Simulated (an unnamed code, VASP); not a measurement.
CsBr: VASP beside the unnamed code

```
CELL_PARAMETERS angstrom
0.00000 3.69303 3.69303
3.69303 0.00000 3.69303
3.69303 3.69303 0.00000
ATOMIC_POSITIONS crystal
Cs 0.00000 0.00000 0.00000
Br 0.50000 0.50000 0.50000
```

The cell was built by a generator and needn't be a form met in nature.

Alike in both runs: functional PBE; k mesh 6 × 6 × 6; no spin polarisation.

The unnamed code relaxed the structure, and its values are those at the end. VASP's run is a single point on that final structure, the one shown.

|  | VASP | unnamed code |
| --- | --- | --- |
| version | VASP 6.6.1 | unnamed code |
| potentials or method | VASP PAW PBE potentials, release 64 (Cs_sv, Br) | PAW plane waves |
| plane-wave cutoff (eV) | 520 | 420 |
| occupations | fermi-dirac, width 0.1 eV | fermi-dirac |
| valence electrons in the cell | 16 | 16 |

|  | VASP | unnamed code | unnamed code less VASP |
| --- | --- | --- | --- |
| gap on the k mesh at the Fermi level (eV) | 4.27 | 4.28 | +0.010 |
| pressure (GPa) | 0.0 | 0.0 | -0.02 |

Caveats: spin-orbit coupling is left out, which moves the levels of the heavy elements.

Time and hardware:

|  | VASP | unnamed code |
| --- | --- | --- |
| wall time | not given | 5.1 s |
| run on | 1 core | 1 thread |
| processor | AMD EPYC 9R45 (Zen 5) | Intel Xeon Platinum 8559C (Emerald Rapids) |
| launch command | `mpirun -np 1 vasp_std > vasp.out` | `dft run input.yaml --threads 1 --pin off --max-ram 2560MiB --backend cpu --events-out ev --progress --plain --runs-dir out` |

Each run was timed once on a shared host, so it is rough. The unnamed code's time covers its whole relaxation, of 5 steps. The unnamed code was a development build.
